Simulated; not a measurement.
Input

```yaml
crystal:
  lattice:
    - [5.8551559947, 0.0, 0.0]
    - [0.0, 5.8551559947, 0.0]
    - [0.0, 0.0, 6.9331930869]
  atoms:
    - { symbol: Ge, position: [0.0894332689, 0.0894332689, 0.0] }
    - { symbol: Ge, position: [0.4105667311, 0.5894332689, 0.75] }
    - { symbol: Ge, position: [0.9105667311, 0.9105667311, 0.5] }
    - { symbol: Ge, position: [0.5894332689, 0.4105667311, 0.25] }
    - { symbol: Ge, position: [0.1724201826, 0.3710639484, 0.2586521517] }
    - { symbol: Ge, position: [0.1289360516, 0.6724201826, 0.0086521517] }
    - { symbol: Ge, position: [0.8275798174, 0.6289360516, 0.7586521517] }
    - { symbol: Ge, position: [0.8710639484, 0.3275798174, 0.5086521517] }
    - { symbol: Ge, position: [0.6724201826, 0.1289360516, 0.9913478483] }
    - { symbol: Ge, position: [0.6289360516, 0.8275798174, 0.2413478483] }
    - { symbol: Ge, position: [0.3275798174, 0.8710639484, 0.4913478483] }
    - { symbol: Ge, position: [0.3710639484, 0.1724201826, 0.7413478483] }
hamiltonian:
  xc: lda
  pseudopotentials:
    kind: paw
    paw:
      Ge: "pseudopotentials/Ge.paw"
basis:
  ecutwfc: 420
  fft_grid_basis: typed
kpoints:
  mp_grid: { grid: [5, 5, 5], shift: [0, 0, 0] }
magnetization:
  spin_polarized: false
scf:
  occupations: { method: fermi_dirac, width: 0.05 }
```

and its output:

```
Warning: the record states the generating functional pbe (its physics header spells it `PBE`), which answers neither for hamiltonian.xc's functional nor for the lda family's — results may be inconsistent (PPs are generated against a specific XC)
Engine: dft, x86_64-unknown-linux-gnu
Pseudopotentials: kind: paw
Pseudopotential: Ge, paw, valence charge 14, recommended cutoff 420 eV (normal) 
Functional definition: SPW92
  exchange = slater_x
  correlation = pw_c
Crystal: 12 atoms, lattice volume = 237.690 Å³
Basis set: ecut = 420 eV, 4611 PW (Γ)
Bands: 96, of which v1, the nominal top of the filled ones, is band 84 counted from 1 (83 counted from 0)
Symmetry: 8 space group operations
Space group: P43212 (ITA 96), of the structure as read, at distance tolerance 6.2e-5 Å
k-points: 18 of 125 (time reversal used)
Non-local potential: Ge, projectors of the file, l = 0: 2, l = 1: 2, l = 2: 3, l = 3: 1
PAW form: soft (Blöchl's): semilocal exchange-correlation on the pseudo side does not see the compensation charge
PAW frozen core: Ge, regenerated for the run's functional, and the local potential with it (the file was generated under x = pbe(κ = 0.804, μ = 0.2195149727645171), c = pbe(β = 0.06672455060314922))
PAW one-centre angular grid: Ge, 590 points (default); XC on 64 Gauss nodes
Initial density: superposition of atomic densities (neutral atoms: chi_scale 0, normalization atom), corrected by the library's trained network
Initial wavefunctions: pseudopotential atomic-orbital guess
Functional: x = slater, c = lda
SCF iter   1: F=—  HF=-50587.237414 eV  |F-HF|=—  |Δ(HF+E_count)|=         —  Δρ=4.63e-3  dr2=2.73e-2  ethr=1.77e-3  ⟨swp⟩=6.0  Hψ=6060  notcnv=0
SCF iter   2: F=—  HF=-50587.219426 eV  |F-HF|=—  |Δ(HF+E_count)|=   1.80e-2  Δρ=2.52e-3  dr2=9.18e-3  ethr=1.62e-5  ⟨swp⟩=2.0  Hψ=3096  notcnv=0  defer=10
SCF iter   3: F=—  HF=-50587.216062 eV  |F-HF|=—  |Δ(HF+E_count)|=   3.36e-3  Δρ=2.68e-4  dr2=1.87e-4  ethr=5.47e-6  ⟨swp⟩=2.0  Hψ=2097  notcnv=0  defer=10
SCF iter   4: F=—  HF=-50587.216005 eV  |F-HF|=—  |Δ(HF+E_count)|=   5.72e-5  Δρ=4.48e-5  dr2=2.99e-6  ethr=1.11e-7  ⟨swp⟩=2.0  Hψ=3177  notcnv=0  defer=10
SCF iter   5: F=—  HF=-50587.215957 eV  |F-HF|=—  |Δ(HF+E_count)|=   4.84e-5  Δρ=3.69e-5  dr2=1.74e-6  ethr=1.78e-9  ⟨swp⟩=2.0  Hψ=3181  notcnv=0  defer=10
SCF iter   6: F=—  HF=-50587.215955 eV  |F-HF|=—  |Δ(HF+E_count)|=   1.66e-6  Δρ=1.25e-5  dr2=1.85e-7  ethr=1.04e-9  ⟨swp⟩=2.0  Hψ=3177  notcnv=0  defer=10
SCF iter   7: F=-50587.215955 eV  HF=-50587.215955 eV  |F-HF|=1.54e-8  |Δ(HF+E_count)|=   2.07e-7  Δρ=3.11e-6  dr2=1.16e-8  ethr=5.95e-11  ⟨swp⟩=2.0  Hψ=3312  notcnv=0
SCF 1 converged in 7 iterations: F = -50587.215955 eV  dr2 = 1.16e-8
SCF converged after 7 iterations
Free energy (F): -50587.215955 eV
Harris-Foulkes:  -50587.215955 eV  (|F-HF|=1.54e-8)
Internal energy: -50587.215803 eV  (E = F + TS)
E sigma→0 (E₀):  -50587.215879 eV
Entropy (-TS):   -0.000152 eV (-0.013 meV/atom)
Fermi energy:    9.728744 eV
--- Per-component energies (eV) ---
  E_band       = -1572.461736
  E_kinetic    = 1346.555705
  E_local      = -27471.146720  (includes V_loc(G=0)·N_el)
  E_nonlocal   = 5051.752669
  E_hartree    = 12037.818423
  E_xc         = -906.801506
  E_vxc        = -786.918997  (∫ρ·V_xc dr)
  E_paw        = -23287.291000  (= ΣΔE_a)
  E_vpaw       = -3788.360994  (= ΣTr[D̂ρ^β])
  E_aug_tail   = 0.003364  (compensation charges beyond the density's cutoff)
  E_ewald      = -17381.006652
  E_core_change = 22.899915  (= ΣΔE_core)
  E_smearing   = -0.000152  (= −TS)
  E_closure    = -0.000000  (closes the sum)
  Σ components = -50587.215955   (vs F -50587.215955, Δ=0.00e0)
```

The run behind this (12 atoms in its input) took 18 s on 2 threads (processor not recorded). The program was a development build.
